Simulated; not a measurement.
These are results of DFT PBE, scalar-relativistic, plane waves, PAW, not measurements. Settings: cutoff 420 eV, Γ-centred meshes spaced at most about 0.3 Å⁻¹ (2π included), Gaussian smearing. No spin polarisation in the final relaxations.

All energies are static (0 K, no zero-point motion).

Two forms of AlB₃P₄ were relaxed alike.

1. Space group I-42m (No. 121), tetragonal, a = 4.810 Å, c = 9.561 Å. Al is surrounded by 4 P at 2.28 Å; B on a site of symmetry -42m is surrounded by 4 P at 1.99 Å; around B on a site of symmetry -4 lie 4 P at 2.04 Å; around P lie 3 B at 1.99–2.04 Å and 1 Al at 2.28 Å.

2. Space group P-4m2 (No. 115), tetragonal, a = 3.345 Å, c = 9.837 Å. Al has 4 P at 2.30 Å; B on a site of symmetry 2mm has 4 P at 2.00–2.01 Å; B on a site of symmetry -4m2 has 4 P at 2.01 Å; around P on its first site lie 4 B at 2.01 Å; around P on its second site lie 2 B at 2.00 Å and 2 Al at 2.30 Å.

Task: Which form is favoured at zero pressure, and by what margin per atom?

Result: Cell 2 is lower, by 21 meV/atom. Cell 1 has Al and B ordered on zinc blende sites, space group I-42m (No. 121), 13.8 Å³/atom and a gap of 0.92 eV on its mesh; cell 2 has Al and B ordered on zinc blende sites, space group P-4m2 (No. 115), 13.8 Å³/atom and a gap of 0.52 eV. Both come from invented guesses.

Kohn–Sham gaps at this level usually fall short of measured ones. Cells relaxed within their symmetry can be saddle points.

Cost: of two of the runs behind this (PBE cell relaxation; inputs of 8 atoms), the shorter took 33 s of wall time and the longer 59 s, on one thread of Intel Xeon at 2.7 GHz. Launch command: `dft run input.yaml --threads 1 --pin off --max-ram 2560MiB --backend cpu --events-out ev --progress --plain --runs-dir out`. The hosts were shared, and the program was a development build.
